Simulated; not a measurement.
A free-standing MoSi2N4-type monolayer of WSi2N4, relaxed with r2SCAN. In-plane lattice: a = 2.896 Å, b = 2.896 Å, γ = 120.0°; thickness between the outer nuclei 6.96 Å. W is surrounded by 6 N at 2.09 Å and 6 W at 2.90 Å; N is surrounded by 1 Si at 1.74 Å and 3 W at 2.09 Å; Si is surrounded by 4 N at 1.74 Å; N is surrounded by 3 Si at 1.74 Å.

```
CELL_PARAMETERS angstrom
2.89579 0.00000 0.00000
-1.44789 2.50783 0.00000
0.00000 0.00000 37.76079
ATOMIC_POSITIONS crystal
W 0.00000 0.00000 0.34427
N 0.33333 0.66667 0.37741
N 0.33333 0.66667 0.31114
Si 0.33333 0.66667 0.42336
Si 0.33333 0.66667 0.26519
N 0.66667 0.33333 0.43641
N 0.66667 0.33333 0.25214
```
Two periodic directions, a and b.

4 runs of the program on this cell differ in the functional (and in the settings that go with it). Levels are in eV from each run's valence top; v1 is the last filled band, c1 the first empty one.

Run A, mean stress -2.4 N/m (compression positive):
```
point     v4     v3     v2     v1    c1    c2
    Γ  -3.16  -3.16  -3.13   0.00  3.75  3.75
    M  -3.65  -2.72  -2.72  -1.45  3.16  3.72
    K  -3.95  -3.40  -3.04  -0.30  2.70  5.77
```

Run B, mean stress +5.8 N/m (compression positive):
```
point     v4     v3     v2     v1    c1    c2
    Γ  -2.79  -2.79  -2.68   0.00  2.93  2.93
    M  -3.09  -2.32  -2.23  -1.28  2.25  2.75
    K  -3.44  -2.85  -2.54  -0.30  2.12  4.74
```

Run C, mean stress -2.4 N/m (compression positive):
```
point     v4     v3     v2     v1    c1    c2
    Γ  -3.20  -3.20  -3.18   0.00  4.46  4.46
    M  -3.70  -2.76  -2.76  -1.48  3.88  4.44
    K  -4.00  -3.45  -3.09  -0.30  3.38  6.50
```

Run D, mean stress 0.0 N/m (compression positive):
```
point     v4     v3     v2     v1    c1    c2
    Γ  -2.94  -2.94  -2.84   0.00  3.11  3.11
    M  -3.29  -2.47  -2.41  -1.33  2.69  3.21
    K  -3.60  -3.05  -2.72  -0.34  2.22  5.04
```

**Question.** Match the runs to PBE, r2SCAN, HSE06, PBE0.

**Answer.** A is HSE06, B is PBE, C is PBE0, D is r2SCAN. In order of the gap: PBE 2.12, r2SCAN 2.22, HSE06 2.70, PBE0 3.38 eV. The stress vanishes for r2SCAN, which relaxed the cell.

Values at 0 K without nuclear motion; spin polarisation is off, and the phase may be a hypothetical one.

Spin-orbit coupling is left out, which matters wherever the heavy atoms make up the band edges.

The stress of a hybrid is loosely converged in these runs.

The meshes of the hybrids are coarse, so their gaps aren't converged to the digits shown.

Wall times with 7 atoms in the input: PBE band structure, 7.3 s; r2SCAN single point, 11 s; PBE relaxation, 28 s; r2SCAN relaxation, 39 s; HSE06 single point, 58 s; PBE0 single point, 58 s. They ran on 4 threads of Arm Neoverse V2. Launch command: `dft run input.yaml --threads 4 --pin off --max-ram 5529MiB --backend cpu --events-out ev --progress --plain --runs-dir out`. Each time covers all that its run computed. The hosts were shared, and the program was a development build.
